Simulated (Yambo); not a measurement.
# HfGe (Pm-3m) in Yambo: notebook

Runs on HfGe. Level: PBE. Tasks: optical spectrum.

All numbers are computed with Yambo 5.3.0; they aren't measurements. Logs are shortened: lines on timing, memory, paths and dates and some standing lists are left out, and cuts for length are marked.

**1. The structure**

It takes space group Pm-3m (No. 221, cubic). Conventional cell: a = 3.596 Å, b = 3.596 Å, c = 3.596 Å, α = 90.00°, β = 90.00°, γ = 90.00°. Hf (site symmetry m-3m) is surrounded by 8 Ge at 3.11 Å. Around Ge (site symmetry m-3m) lie 8 Hf at 3.11 Å.

The cell was built by a generator and needn't be a form met in nature.

**2. Optical spectrum, PBE**

The input, optics0.in:

```
optics
chi
Chimod= "IP"
% BndsRnXd
 1 | 28 |
%
% LongDrXd
 0 | 0 | 1 |
%
% QpntsRXd
 1 | 1 |
%
% EnRngeXd
 0 | 15 | eV
%
% DmRngeXd
 0.2 | 0.2 | eV
%
ETStpsXd= 300
```

The input, scf.in:

```
&CONTROL
  calculation = 'scf'
  prefix = 'pwscf'
  outdir = './tmp'
  pseudo_dir = './pseudo'
/
&SYSTEM
  ibrav = 0
  nat = 2
  ntyp = 2
  ecutwfc = 78
  nbnd = 20
  occupations = 'smearing'
  smearing = 'fd'
  degauss = 0.00367493
  force_symmorphic = .true.
/
&ELECTRONS
  conv_thr = 4d-10
  electron_maxstep = 120
  mixing_beta = 0.5
/
ATOMIC_SPECIES
Hf   178.4900 Hf.upf
Ge    72.6300 Ge.upf
CELL_PARAMETERS angstrom
   3.5957693100    0.0000000000    0.0000000000
   0.0000000000    3.5957693100    0.0000000000
   0.0000000000    0.0000000000    3.5957693100
ATOMIC_POSITIONS crystal
Hf     0.0000000000    0.0000000000    0.0000000000
Ge     0.5000000000    0.5000000000    0.5000000000
K_POINTS automatic
16 16 16 0 0 0
```

The input, nscf.in:

```
&CONTROL
  calculation = 'nscf'
  prefix = 'pwscf'
  outdir = './tmp'
  pseudo_dir = './pseudo'
/
&SYSTEM
  ibrav = 0
  nat = 2
  ntyp = 2
  ecutwfc = 78
  nbnd = 38
  occupations = 'smearing'
  smearing = 'fd'
  degauss = 0.00367493
  force_symmorphic = .true.
/
&ELECTRONS
  conv_thr = 1d-08
  diago_full_acc = .true.
  diago_thr_init = 1d-06
/
ATOMIC_SPECIES
Hf   178.4900 Hf.upf
Ge    72.6300 Ge.upf
CELL_PARAMETERS angstrom
   3.5957693100    0.0000000000    0.0000000000
   0.0000000000    3.5957693100    0.0000000000
   0.0000000000    0.0000000000    3.5957693100
ATOMIC_POSITIONS crystal
Hf     0.0000000000    0.0000000000    0.0000000000
Ge     0.5000000000    0.5000000000    0.5000000000
K_POINTS automatic
16 16 16 0 0 0
```

Potentials or basis: PseudoDojo 0.4.1 SR PBE standard.

Command:

```sh
> OMP_NUM_THREADS=1 pw.x -in scf.in > scf.out
> OMP_NUM_THREADS=1 pw.x -in nscf.in > nscf.out
> cd tmp/pwscf.save; p2y; mv SAVE ../..; cd ../..
> OMP_NUM_THREADS=1 yambo
> OMP_NUM_THREADS=1 yambo -F optics0.in -J optics0 -C optics0_out
```

Yambo's report:

```text
[... sections 02.01 to 02.04 as in the set-up run ...]

[... 5 lines left out ...]
  [X] Bosonic    Temperature                        :  0.258606E-1   300.100    [eV K]
  [X] Finite Temperature mode                       : yes
  [X] El. density                                   :  0.55924E+24 [cm-3]
  [X] Fermi Level                                   :  11.68915 [eV]

  [X] === Gaps and Widths ===
  [X] Conduction Band Min                           :  11.68915 [eV]
  [X] Valence Band Max                              :  11.68915 [eV]
  [X] Filled Bands                                  :  12
  [X] Metallic Bands                                :  13  14
  [X] Empty Bands                                   :   15   38

  [X] === Metallic Characters ===
  [X] N of el / N of met el                         :  26.00000   1.99003
  [X] Average metallic occ.                         :  0.248753

  [WARNING] [X] Metallic system

 [03] Transferred momenta grid and indexing
 ==========================================

 IBZ Q-points                                      :  165
 BZ  Q-points                                      :   4096

 K/Q-points units:
 rlu = crystal or reduced units; cc = cartesian coordinates; iku = interal k-units

 Q [  1]        [rlu]:  0.000000  0.000000  0.000000
 Q [  2]        [rlu]:  0.000000  0.000000  0.062500
 Q [  3]        [rlu]:  0.000000  0.000000  0.125000
 Q [  4]        [rlu]:  0.000000  0.000000  0.187500
 Q [  5]        [rlu]:  0.000000  0.000000  0.250000
 Q [  6]        [rlu]:  0.000000  0.000000  0.312500
[... 42 lines left out ...]
 Q [ 49]        [rlu]:  0.062500  0.062500  0.250000
 Q [ 50]        [rlu]:  0.062500  0.062500  0.312500

 Remaining 115 points informations can be written running with -fatlog

 [WARNING] [Xd] User bands 1-28 break level degeneracy

 [04] Dipoles
 ============

  [04.01] Setup: observables and procedures
  =========================================

  [WF-Oscillators/G space/Transverse up loader] Normalization (few states)  min/max  :  0.17212E-17   1.0000

  [WR./optics0//ndb.dipoles]------------------------------------------------------
   Brillouin Zone Q/K grids (IBZ/BZ)                :    165   4096    165   4096
   RL vectors                                       :   4729 [WF]
   Fragmentation                                    : yes
   Electronic Temperature                           :  300.1000 [K]
   Bosonic    Temperature                           :  300.1000 [K]
   DIP band range                                   :   1  28
   DIP band range limits                            :  14  13
   DIP e/h energy range                             : -1.000000 -1.000000 [eV]
   RL vectors in the sum                            :   4729
   [r,Vnl] included                                 : yes
   Bands ordered                                    : yes
   Direct v evaluation                              : no
   Approach used                                    : G-space v
   Dipoles computed                                 : R V P [G-space]
   Wavefunctions                                    : Perdew, Burke & Ernzerhof(X)+Perdew, Burke & Ernzerhof(C)

  [WARNING] [r,Vnl^pseudo] included in position and velocity dipoles.

  [WARNING] In case H contains other non local terms, these are neglected

 [05] Optics
 ===========

 [X-CG] R(p) Tot o/o(of R):    26697   868046      100

 [WARNING] The system is a metal but Drude term not included.
```

It took 2 min on 1 thread of AMD EPYC 9R45 (Zen 5), shared host; peak memory 0.38 GiB.

What came out:

- Band gap on the k mesh, mean-field level: none (metal or under the smearing width)

Dielectric function (along the field direction of the input):
```
energy (eV)  real part  imaginary part
       0.25      79.75           91.55
       1.00       1.26           39.95
       1.76       2.18           23.44
       2.56      -1.23           17.51
       3.31      -2.73           12.10
       4.11      -2.47            9.89
       4.87      -3.28           10.46
       5.67      -4.85            5.09
       6.42      -2.48            4.06
       7.22      -3.07            3.97
       7.98      -2.60            2.40
       8.78      -2.19            1.91
       9.53      -1.95            1.27
      10.33      -1.35            0.90
      11.09      -1.01            0.67
      11.89      -0.77            0.74
      12.64      -0.59            0.38
      13.44      -0.35            0.26
      14.20      -0.13            0.22
      15.00       0.08            0.19
```

Caveat: the intraband (Drude) term of the metal is left out; the ground state has no gap, which makes the many-body step unreliable; independent-particle spectra lack excitons.

**3. Optical spectrum, PBE**

The input, optics1.in:

```
optics
chi
Chimod= "HARTREE"
% BndsRnXd
 1 | 28 |
%
NGsBlkXd= 1 Ry
% LongDrXd
 0 | 0 | 1 |
%
% QpntsRXd
 1 | 1 |
%
% EnRngeXd
 0 | 20 | eV
%
% DmRngeXd
 0.05 | 0.05 | eV
%
ETStpsXd= 150
```

scf.in is that of step 2.

nscf.in is that of step 2.

Potentials or basis: PseudoDojo 0.4.1 SR PBE standard.

Command:

```sh
> OMP_NUM_THREADS=1 pw.x -in scf.in > scf.out
> OMP_NUM_THREADS=1 pw.x -in nscf.in > nscf.out
> cd tmp/pwscf.save; p2y; mv SAVE ../..; cd ../..
> OMP_NUM_THREADS=1 yambo
> OMP_NUM_THREADS=1 yambo -F optics1.in -J optics1 -C optics1_out
```

Yambo's report:

```text
[... sections 02.01 to 02.04 as in the set-up run ...]

[... 5 lines left out ...]
  [X] Bosonic    Temperature                        :  0.258606E-1   300.100    [eV K]
  [X] Finite Temperature mode                       : yes
  [X] El. density                                   :  0.55924E+24 [cm-3]
  [X] Fermi Level                                   :  11.68915 [eV]

  [X] === Gaps and Widths ===
  [X] Conduction Band Min                           :  11.68915 [eV]
  [X] Valence Band Max                              :  11.68915 [eV]
  [X] Filled Bands                                  :  12
  [X] Metallic Bands                                :  13  14
  [X] Empty Bands                                   :   15   38

  [X] === Metallic Characters ===
  [X] N of el / N of met el                         :  26.00000   1.99003
  [X] Average metallic occ.                         :  0.248753

  [WARNING] [X] Metallic system

 [03] Transferred momenta grid and indexing
 ==========================================

 IBZ Q-points                                      :  165
 BZ  Q-points                                      :   4096

 K/Q-points units:
 rlu = crystal or reduced units; cc = cartesian coordinates; iku = interal k-units

 Q [  1]        [rlu]:  0.000000  0.000000  0.000000
 Q [  2]        [rlu]:  0.000000  0.000000  0.062500
 Q [  3]        [rlu]:  0.000000  0.000000  0.125000
 Q [  4]        [rlu]:  0.000000  0.000000  0.187500
 Q [  5]        [rlu]:  0.000000  0.000000  0.250000
 Q [  6]        [rlu]:  0.000000  0.000000  0.312500
[... 42 lines left out ...]
 Q [ 49]        [rlu]:  0.062500  0.062500  0.250000
 Q [ 50]        [rlu]:  0.062500  0.062500  0.312500

 Remaining 115 points informations can be written running with -fatlog

 [WARNING] [Xd] User bands 1-28 break level degeneracy

 [04] Dipoles
 ============

  [04.01] Setup: observables and procedures
  =========================================

  [WF-Oscillators/G space/Transverse up loader] Normalization (few states)  min/max  :  0.17212E-17   1.0000

  [WR./optics1//ndb.dipoles]------------------------------------------------------
   Brillouin Zone Q/K grids (IBZ/BZ)                :    165   4096    165   4096
   RL vectors                                       :   4729 [WF]
   Fragmentation                                    : yes
   Electronic Temperature                           :  300.1000 [K]
   Bosonic    Temperature                           :  300.1000 [K]
   DIP band range                                   :   1  28
   DIP band range limits                            :  14  13
   DIP e/h energy range                             : -1.000000 -1.000000 [eV]
   RL vectors in the sum                            :   4729
   [r,Vnl] included                                 : yes
   Bands ordered                                    : yes
   Direct v evaluation                              : no
   Approach used                                    : G-space v
   Dipoles computed                                 : R V P [G-space]
   Wavefunctions                                    : Perdew, Burke & Ernzerhof(X)+Perdew, Burke & Ernzerhof(C)

  [WARNING] [r,Vnl^pseudo] included in position and velocity dipoles.

  [WARNING] In case H contains other non local terms, these are neglected

 [05] Optics
 ===========

 [X-CG] R(p) Tot o/o(of R):    26697   868046      100

 [WARNING] The system is a metal but Drude term not included.
```

o-optics1.eps_q1_inv_rpa_dyson:

```text
# Absorption @ Q(1):   0.00000000      0.00000000      1.00000000    [q->0 direction]
#
# [ X ] Hartree size                              :  19
# [GEN] GF Energies                               : Perdew, Burke & Ernzerhof(X)+Perdew, Burke & Ernzerhof(C)
# [GEN] Green`s Function                          : Retarded
#
# [GEN] Gauge                                     : Length
# [GEN] [r,Vnl] included                          : yes
#
#    E[1] [eV]          Im(eps)            Re(eps)            Im(eps_o)          Re(eps_o)
#
        0.000000          -0.645811E-6        978.3938          -0.17660E-14        978.4260
        0.134228           218.6462           29.72073           218.2193           30.96559
        0.268456           109.1321           23.02856           108.6470           24.19534
        0.402685           90.46369           40.40221           90.49596           41.95154
        0.536913           102.0526           48.58522           102.7573           49.52425
        0.671141           124.6474          -32.19358           124.5108          -30.64979
[... 142 lines left out ...]
        19.86577           0.034602           0.482009           0.054705           0.559137
        20.00000           0.029568           0.499929           0.060042           0.572418
#
```

It took 2.1 min on 1 thread of AMD EPYC 9R45 (Zen 5), shared host; peak memory 1 GiB.

What came out:

| Quantity | Value |
| --- | --- |
| Band gap on the k mesh, mean-field level | none (metal or under the smearing width) |

Dielectric function (along the field direction of the input):
```tsv
energy (eV)	real part	imaginary part
0.27	23.03	109.13
0.94	-10.60	33.01
1.61	1.81	18.00
2.28	0.07	17.85
2.95	-1.09	11.78
3.62	0.05	9.77
4.30	-1.52	8.78
4.97	-4.31	13.38
5.64	-6.10	5.03
6.31	-2.68	4.20
6.98	-3.35	5.27
7.65	-3.44	2.42
8.32	-2.75	1.68
8.99	-2.17	1.60
9.66	-1.87	0.92
10.47	-1.42	0.99
11.14	-1.09	0.52
11.81	-0.54	0.81
12.48	-0.78	0.47
13.15	-0.44	0.41
13.83	-0.22	0.25
14.50	-0.15	0.30
15.17	-0.12	0.25
15.84	0.13	0.17
16.51	0.09	0.14
17.18	0.20	0.10
17.85	0.30	0.10
18.52	0.39	0.06
19.19	0.42	0.06
20.00	0.50	0.03
```

Caveat: the intraband (Drude) term of the metal is left out; the ground state has no gap, which makes the many-body step unreliable; these spectra lack excitons. Spin-orbit coupling is left out, which matters for the levels of Hf.
